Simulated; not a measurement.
# Zn5CdS6 and its competing phases

Level of theory: DFT PBE, scalar-relativistic, plane waves, PAW. All cells share a 420 eV cutoff and Γ-centred k meshes spaced at most about 0.3 Å⁻¹ (2π included). No spin polarisation.

The zero of energy is the elements' standard structures at the same level; no fitted shifts are applied.

All energies are static (0 K, no zero-point motion). The reference form of S is held partly by dispersion forces, which this level lacks.

The competitors are the elements and 10 reference phases of this chemical system (from databases or known types, among them Cd2S, CdS, CdS2, Zn3Cd, Zn3CdS4, ZnCd3S4, ZnCdS2, ZnS), relaxed at the same level; other known phases may be missing.

The candidate was reached from: Zn and Cd ordered on wurtzite sites.

```xyz
12
Lattice="6.7585 0.0000 0.0000 -3.3792 5.8530 0.0000 0.0000 0.0000 6.3872" Properties=species:S:1:pos:R:3 pbc="T T T"
Zn    4.4643    0.0000    6.3846
Zn    1.1471    1.9868    6.3846
Zn   -2.2322    3.8662    6.3846
Zn    3.3792    1.9510    3.1960
Zn    0.0000    3.9020    3.1960
Cd    0.0000    0.0000    3.1982
S     4.3619    0.0000    2.3566
S     1.1983    2.0755    2.3566
S    -2.1810    3.7775    2.3566
S     0.0000    0.0000    5.7532
S     3.3792    1.9510    5.5636
S     0.0000    3.9020    5.5636
```

The lowest competing mixture at this composition:

```tsv
phase	space group	source	share of atoms	ΔE_f (eV/atom)
CdS	P6_3mc (No. 186)	COD	0.1667	-0.660
ZnS	F-43m (No. 216)	COD	0.8333	-0.822
```

Task: What are the hull's energy here, the candidate's formation energy and its margin?

Result: The hull lies at -0.795 eV/atom, the weighted sum of the last column. The candidate has -0.787 eV/atom, which is 8 meV/atom above it (9 meV/atom from unrounded values). The candidate matches no cell in the subsets of the Crystallography Open Database and the Materials Project at hand. That margin is within the range where metastable phases are often made. Checks: no imaginary mode at Γ (other wave vectors untested).
